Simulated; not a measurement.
Method: DFT PBE, scalar-relativistic, plane waves, PAW. All cells share a 420 eV cutoff and Γ-centred k meshes spaced at most about 0.3 Å⁻¹ (about 0.25 or finer for metals, 2π included). No spin polarisation in the final relaxations.

Temperature and zero-point effects are left out. All come from trial cells, and lower structures may exist.

Question: Which of these relaxed structures of BeZn3Te4 is the lowest in energy?
A.

```
CELL_PARAMETERS angstrom
-3.02502 3.02502 6.03793
3.02502 -3.02502 6.03793
3.02502 3.02502 -6.03793
ATOMIC_POSITIONS crystal
Be 0.50000 0.50000 0.00000
Zn 0.00000 0.00000 0.00000
Zn 0.25000 0.75000 0.50000
Zn 0.75000 0.25000 0.50000
Te 0.85449 0.85449 0.47071
Te 0.38377 0.38377 0.52929
Te 0.14551 0.61623 0.00000
Te 0.61623 0.14551 0.00000
```

B.

```
CELL_PARAMETERS angstrom
4.26973 0.00000 0.00000
0.00000 4.26973 0.00000
0.00000 0.00000 12.16196
ATOMIC_POSITIONS crystal
Be 0.50000 0.50000 0.00000
Zn 0.00000 0.00000 0.24016
Zn 0.50000 0.50000 0.50000
Zn 0.00000 0.00000 0.75984
Te 0.50000 0.00000 0.37001
Te 0.00000 0.50000 0.62999
Te 0.50000 0.00000 0.89086
Te 0.00000 0.50000 0.10914
```

C.

```
CELL_PARAMETERS angstrom
-2.84466 2.84466 5.69260
2.84466 -2.84466 5.69260
2.84466 2.84466 -5.69260
ATOMIC_POSITIONS crystal
Be 0.00000 0.00000 0.00000
Zn 0.75000 0.25000 0.50000
Zn 0.25000 0.75000 0.50000
Zn 0.50000 0.50000 0.00000
Te 0.50000 0.00000 0.50000
Te 0.00000 0.50000 0.50000
Te 0.22689 0.22689 0.00000
Te 0.77311 0.77311 0.00000
```

Answer: A. It has Be and Zn ordered on zinc blende sites, space group I-42m (No. 121); the next, B, with Be and Zn ordered on zinc blende sites, space group P-4m2 (No. 115), lies 11 meV/atom higher. Counting Te atoms around Be and Zn (those within 1.25 times the shortest such distance or 1.15 times the sum of covalent radii, 1.27 where that leaves under three), the lowest and the next both have Be 4, Zn 4.

The k mesh leaves some 4 meV/atom of noise in the energy of each metallic cell. These runs have no spin–orbit coupling, which can matter for Te. Cells relaxed within their symmetry can be saddle points. Some candidate types were left out of the draw beforehand, so a known form may be missing.

Run times: 3 of the runs behind this (PBE cell relaxation; inputs of 8 atoms) needed 2.8 to 9.8 min of wall time each, on one thread of Intel Xeon at 2.5 GHz (Skylake/Cascade Lake). Launch command: `dft run input.yaml --threads 1 --pin off --max-ram 2560MiB --backend cpu --events-out ev --progress --plain --runs-dir out`. The hosts were shared, and the program was a development build.
